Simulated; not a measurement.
The calculation used DFT PBE, scalar-relativistic, plane waves, PAW. All cells share a 420 eV cutoff and Γ-centred k meshes spaced at most about 0.3 Å⁻¹ (about 0.25 or finer for metals, 2π included). Collinear spin in cells that started with moments and kept them past the coarse steps, no spin elsewhere.

Each of these unrelaxed guesses is relaxed in cell and atoms within its symmetry. A guess keeps its type if space group and coordination stay and the shape of the cell changes little (axis ratios within about 15 %, angles within 6°); the volume may change.

1. ZrBr3 (collinear spin from parallel moments)

```
CELL_PARAMETERS angstrom
-2.44550 2.44550 4.60593
2.44550 -2.44550 4.60593
2.44550 2.44550 -4.60593
ATOMIC_POSITIONS crystal
Zr 0.00000 0.00000 0.00000
Br 0.75000 0.25000 0.50000
Br 0.25000 0.75000 0.50000
Br 0.50000 0.50000 0.00000
```

2. YZr2O2

```
CELL_PARAMETERS angstrom
4.06005 0.00000 0.00000
-2.03002 3.51610 0.00000
0.00000 0.00000 5.62156
ATOMIC_POSITIONS crystal
Y 0.00000 0.00000 0.02855
Zr 0.33333 0.66667 0.53975
Zr 0.66667 0.33333 0.53975
O 0.33333 0.66667 0.05981
O 0.66667 0.33333 0.05981
```

Question: Which guesses survive the relaxation?

Answer: Guess 1 keeps its type.

```csv
guess,kept,start group,end group,V start (Å³/atom),V end,"b/a and c/a, end over start",nearest neighbours start,nearest neighbours end
1,yes,I4/mmm,I4/mmm,27.5,23.2,"1.00, 0.88","Br 12, Zr 12","Br 12, Zr 12"
2,no,P6mm,P6/mmm,16.1,18.2,-,"O 6, Y 6, Zr 3","O 2, Y 6, Zr 2"
```

Neighbours count within 15 % of an atom's shortest distance; end groups are read at 0.02 Å (0.05 Å in metals).

In YZr2O2 P6/mmm an odd number of electrons in the primitive cell allows no gap without spin; a larger cell or a magnetic state could open one. Another magnetic order may lie lower. Cells relaxed within their symmetry can be saddle points.

Cost: of two of the runs behind this (PBE cell relaxation; inputs of 4 to 5 atoms), the shorter needed 76 s of wall time and the longer 12 min, on one thread of Intel Xeon at 2.5 GHz (Skylake/Cascade Lake) or Intel Xeon at 2.7 GHz. Launch command: `dft run input.yaml --threads 1 --pin off --max-ram 2560MiB --backend cpu --events-out ev --progress --plain --runs-dir out`. The hosts were shared with other jobs. The program was a development build.
